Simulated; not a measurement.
## MnF2, settings compared

Run with:

```bash
dft run input.yaml --threads 1 --pin off --max-ram 2560MiB --backend cpu --events-out ev --progress --plain --runs-dir out
```

The input file (plane waves):

```yaml
crystal:
  lattice:
    - [0.0, 2.507792, 2.507792]
    - [2.507792, 0.0, 2.507792]
    - [2.507792, 2.507792, 0.0]
  atoms:
    - { symbol: Mn, position: [0.0, 0.0, 0.0] }
    - { symbol: F, position: [0.25, 0.25, 0.25] }
    - { symbol: F, position: [0.75, 0.75, 0.75] }
  symmetry: { tolerance: 0.0003 }
kpoints:
  mp_grid: { grid: [6, 6, 6], shift: [0, 0, 0] }
magnetization:
  spin_polarized: false
scf:
  occupations: { method: fermi_dirac, width: 0.0186 }
hamiltonian:
  pseudopotentials: { kind: paw }
  xc: r2scan
basis:
  ecutwfc: 500
output:
  forces: true
  stress: true
  eigenvalues: true
```

Origin of the cell: a known structure type with other elements, at an estimated volume, so it need not be a known compound.

Output of this run (shortened):

```
SCF iter   1: F=—  HF=-5521.889411 eV  Δρ=1.73e-2  dr2=4.64e-2  dr2_τ=1.36e-1
SCF iter   2: F=—  HF=-5521.978807 eV  Δρ=2.92e-3  dr2=1.73e-3  dr2_τ=4.08e-4  defer=3
SCF iter   3: F=—  HF=-5521.978835 eV  Δρ=2.36e-3  dr2=1.12e-3  dr2_τ=6.23e-5  defer=3
SCF iter   4: F=—  HF=-5521.978617 eV  Δρ=7.03e-4  dr2=1.33e-4  dr2_τ=4.14e-6  defer=3
SCF iter   5: F=—  HF=-5521.978592 eV  Δρ=3.59e-4  dr2=1.77e-5  dr2_τ=1.25e-6  defer=3
SCF iter   6: F=—  HF=-5521.978585 eV  Δρ=3.29e-5  dr2=2.18e-7  dr2_τ=2.99e-8  defer=3
SCF iter   7: F=-5521.978586 eV  HF=-5521.978586 eV  Δρ=7.44e-6  dr2=1.22e-8  dr2_τ=7.99e-10
SCF 1 converged in 7 iterations: F = -5521.978586 eV  dr2 = 1.22e-8
SCF converged after 7 iterations
Free energy (F): -5521.978586 eV
Harris-Foulkes:  -5521.978586 eV  (|F-HF|=8.58e-9)
Internal energy: -5521.973035 eV  (E = F + TS)
E sigma→0 (E₀):  -5521.975810 eV
Entropy (-TS):   -0.005551 eV (-1.850 meV/atom)
Fermi energy:    10.741446 eV
--- Per-component energies (eV) ---
  E_band       = -361.285639
  E_kinetic    = 718.917935
  E_local      = -3122.583113  (includes V_loc(G=0)·N_el)
  E_nonlocal   = 396.883058
  E_hartree    = 1233.199807
  E_xc         = -265.070449
  E_vxc        = -387.882985  (∫ρ·V_xc dr)
  E_paw        = -1720.350346  (= ΣΔE_a)
  E_vpaw       = -459.813449  (= ΣTr[D̂ρ^β])
  E_aug_tail   = 0.002144  (compensation charges beyond the density's cutoff)
  E_vtau       = 26.787168  (kinetic-family band-sum trace: ∫τ·v_τ [+ j·A + Jᵃ·Aᵃ] dr)
  E_ewald      = -2762.626246
  E_core_change = -0.345826  (= ΣΔE_core)
  E_smearing   = -0.005551  (= −TS)
  Σ components = -5521.978586   (vs F -5521.978586, Δ=0.00e0)
--- Forces (eV/Å), atoms counted from 1 ---
  atom   1  Mn    -0.000000     0.000000    -0.000000
  atom   2  F      0.000000    -0.000000     0.000000
  atom   3  F     -0.000000     0.000000     0.000000
  max |Σ_I F_I| component: 4.63e-18 eV/Å
--- Stress (GPa, compression-positive) ---
      -10.345467       0.000000      -0.000000
        0.000000     -10.345467       0.000000
       -0.000000       0.000000     -10.345467
  P = ⅓ Tr σ = -10.3455 GPa (-103.455 kbar)
```

The same input was run again with these changes:

1. `scf.occupations.method` fermi_dirac → tetrahedron_uncorrected; `scf.occupations.width` 0.0186 → default
2. `scf.occupations.width` 0.0186 → 0.2
3. `scf.mixing.algorithm` default → msr1; `scf.mixing.beta` default → 0.3; `scf.mixing.preconditioner` default → ldos; `hamiltonian.hubbard` default → { sites: [{ species: Mn, l: d, u_eff: 4.0 }], double_counting: fll }
4. `magnetization` { spin_polarized: false } → default; `crystal.atoms[0].spin` default → 2.0; `scf.max_iter` default → 80; typed moments: Mn1 2

| run | end | SCF iterations | P (GPa) | max force component (eV/Å) | moment (μB) | ΔE(σ→0) (meV/atom) |
| --- | --- | --- | --- | --- | --- | --- |
| base | converged | 7 | -10.35 | 0.000 | – | 0 |
| 1 | converged | 8 | -10.22 | 0.000 | – | 6.88 |
| 2 | converged | 7 | -9.32 | 0.000 | – | -12.13 |
| 3 | converged | 14 | -7.30 | 0.000 | – | – |
| 4 | input refused | 0 | – | – | – | – |

Energies are compared only where functional, datasets, charge and starting cell are the same.

Not properties of the system: run 2 (too coarse or loose: `scf.occupations.width` = 0.2).

Caveats of the base run: no spin polarisation, so a magnetic state may lie lower; the k mesh is coarse if the cell is a metal.

Run 2: wide smearing.

The base run ran for 1.6 s on 1 thread of Intel(R) Xeon(R) Platinum 8488C (Sapphire Rapids), with other jobs on the host, peak memory 0.49 GiB, from the program's own first density.
